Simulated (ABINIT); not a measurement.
ErN:

```xyz
2
Lattice="3.2624 0.0000 0.0000 -1.6312 2.8254 0.0000 0.0000 0.0000 3.1840" Properties=species:S:1:pos:R:3 pbc="T T T"
Er    0.0000    0.0000    0.0000
N     1.6312    0.9418    1.5920
```

The cell comes from a database or a generator and needn't be the stable form of this composition.

Base run:

```yaml
Program: ABINIT 10.8.3 (patched build)
Functional: PBE
Potentials_or_basis: unnamed-code PAW PBE default generated set, frozen core
Cutoff: 435 eV
k_mesh: 7 × 7 × 6
Occupations: gaussian, width 0.05 eV
Spin: collinear spin, ferromagnetic start
Starting_moments: "[3.0, 0.0] μB"
Hubbard_terms: Er f U = 7 eV
```

Its results: band gap on the k mesh none (metal or under the smearing width); pressure -3.8 GPa; net moment 3.00 μB per cell; site moments Er +3.02; N -0.03 μB.

Question: After a change of settings the same cell gave: band gap on the k mesh none (metal or under the smearing width); pressure -1.6 GPa; net moment 3.00 μB per cell; site moments Er +2.77; N +0.20 μB. Which change was it?
A. hubbard terms from Er f U = 7 eV to Er f U = 1 eV
B. functional from PBE to LDA; hubbard terms from Er f U = 7 eV to Er f U = 3 eV
C. functional from PBE to PBEsol; hubbard terms from Er f U = 7 eV to Er f U = 3 eV

Answer: A.

Caveats: the magnetic or orbital state may not be the lowest; spin-orbit coupling is left out, which moves the levels of the heavy elements.

Wall-clock times with 2 atoms in the input: LDA+U single point, 99 s; PBE+U single point (2 runs), 2.4 to 3.2 min each; PBEsol+U single point, 7.9 min. They ran on one thread of Arm Neoverse V2. Launch command: `abinit run.abi > log 2>&1`. Each time covers all that its run computed. The hosts were shared with other jobs.
